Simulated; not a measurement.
**Structures of BiPt3: which is lowest?**

Plane-wave DFT with scalar-relativistic PAW potentials, cutoff 420 eV, Γ-centred meshes chosen by cell and gap, Gaussian smearing with energies taken to zero width. Every cell was relaxed (cell and atoms) in a run of its own, within the symmetry of its start. Functional: PBE.

Relaxed structures (starts from databases or built by putting these elements on another compound's sites):
A. Pm-3n, 8 atoms in the computed cell, a = 5.320 Å; sites (symmetry × multiplicity) Bi m-3. × 2, Pt -4m.2 × 6; start: built
B. Fm-3m, 4 atoms in the computed cell, a = 6.635 Å; sites (symmetry × multiplicity) Bi m-3m × 4, Pt -43m × 8 + m-3m × 4; start: built

Problem. Rank them by energy. Could pressure change the order?

Solution.
| structure | group | E − E(lowest) (meV/atom) | V (Å³/atom) | gap on mesh (eV) |
| --- | --- | --- | --- | --- |
| B | Fm-3m | 0.0 | 18.26 | 0.00 |
| A | Pm-3n | 155 | 18.82 | 0.00 |

B is lowest, 155 meV/atom under A. The lowest is also the densest of these, so pressure wouldn't bring one of the others in at first order. Other structures may lie lower than all of these, and vibrations aren't counted.

Spin-orbit coupling is left out, which matters for the bands of heavy elements. For Tl, Pb and Bi spin-orbit coupling shifts energies too.

Of two timed runs behind this (PBE cell relaxation; inputs of 4 to 8 atoms), the shorter took 41 s of wall time and the longer 2.1 min, on one thread of Arm Neoverse V2. Launch command: `dft run input.yaml --threads 1 --pin off --max-ram 2560MiB --backend cpu --events-out ev --progress --plain --runs-dir out`. The hosts were shared, so the times are rough. The program was a development build.
